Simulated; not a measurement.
Level of theory: DFT PBE, scalar-relativistic, plane waves, PAW, and for the lanthanide a 4f-in-core norm-conserving potential. All cells share a 690 eV cutoff and Γ-centred k meshes spaced at most about 0.3 Å⁻¹ (about 0.25 or finer for metals, 2π included). No spin polarisation in the final relaxations.

All energies are static (0 K, no zero-point motion). All come from trial cells, and lower structures may exist.

Question: Order these relaxed structures of CsRb3Tb by energy, lowest first, with the energy over the lowest of them.
A.

```
Cs Rb Tb
1.0
     5.29702    3.05824    5.27371
    -5.29702    3.05824    5.27371
     0.00000   -6.11648    5.27371
Cs Rb Tb
1 3 1
Cartesian
  0.0000 0.0000 7.9106
  0.0000 -3.0582 2.6369
  2.6485 1.5291 2.6369
  -2.6485 1.5291 2.6369
  0.0000 0.0000 0.0000
```

B.

```
Cs Rb Tb
1.0
     7.69982    0.00000    0.00000
     0.00000    7.69982    0.00000
     0.00000    0.00000    7.69982
Cs Rb Tb
1 3 1
Direct
  0.50000 0.50000 0.50000
  0.50000 0.50000 0.00000
  0.00000 0.50000 0.50000
  0.50000 0.00000 0.50000
  0.00000 0.00000 0.00000
```

Answer: A (0 meV/atom), B (234 meV/atom). Forms: A R-3m; B antiperovskite type, Pm-3m. Counting all near atoms (those within 1.25 times the shortest distance at each site; a plus sign parts nearer from farther groups): A has Cs 6+6, Rb 2, Tb 6; B has Cs 6, Rb 2, Tb 12+8. Even the lowest lies +0.69 eV/atom against the elements.

Cells relaxed within their symmetry can be saddle points. Some candidate types were left out of the draw beforehand, so a known form may be missing.

The lanthanide is trivalent by construction, without f bands, f moments or other valences. The reference runs of the other elements, and any phases without the lanthanide, used 420 eV, which shifts energies against them by under 10 meV/atom. The lanthanide's reference is the lowest of its hcp, dhcp and fcc cells.

Time and hardware: of two of the runs behind this (PBE cell relaxation; inputs of 5 atoms), the shorter took 44 s of wall time and the longer 4.8 min, on one thread of Intel Xeon 6975P-C (Granite Rapids). Launch command: `dft run input.yaml --threads 1 --pin off --max-ram 2560MiB --backend cpu --events-out ev --progress --plain --runs-dir out`. The hosts were shared, so the times are rough. The program was a development build.
